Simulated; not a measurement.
Relaxed sheet of ZnO (a trial structure of the honeycomb type):

```xyz
2
Lattice="3.2709 0.0000 0.0000 -1.6355 2.8327 0.0000 0.0000 0.0000 28.0000" Properties=species:S:1:pos:R:3 pbc="T T F"
Zn    0.0000    1.8885   14.0000
O     1.6355    0.9442   14.0000
```

All numbers below come from DFT PBE+D3(BJ), scalar-relativistic, plane waves, PAW. Settings: cutoff 420 eV, Γ-centred mesh 12×12×1 on the computed 2-atom cell, Gaussian smearing of 0.02 eV; no spin polarisation. No periodic images along c.

Atoms relax at each strain; stress is positive in compression. Unstrained: gap 1.66 eV, thickness 0.000 Å.

Under strain along x (y held):

| strain (%) | ΔE (meV/cell) | σxx (N/m) | σyy (N/m) | gap | thickness (Å) |
| --- | --- | --- | --- | --- | --- |
| -2 | 10.3 | 1.79 | 1.30 | 1.59 eV | 0.000 |
| +2 | 9.9 | -1.70 | -1.09 | 1.59 eV | 0.000 |
| +5 | ? | ? | ? | ? | ? |

Q: Fill in the missing row.

A: ΔE (meV/cell): 60.1, σxx (N/m): -4.05, σyy (N/m): -2.38, gap: 1.50 eV, thickness (Å): 0.000.

Timing: 4 of the runs behind this (inputs of 2 atoms) took 59 to 89 s of wall time each, on one thread of Intel Xeon at 2.5 GHz (Skylake/Cascade Lake) or Intel Xeon at 2.7 GHz. The hosts were shared with other jobs. The program was a development build.
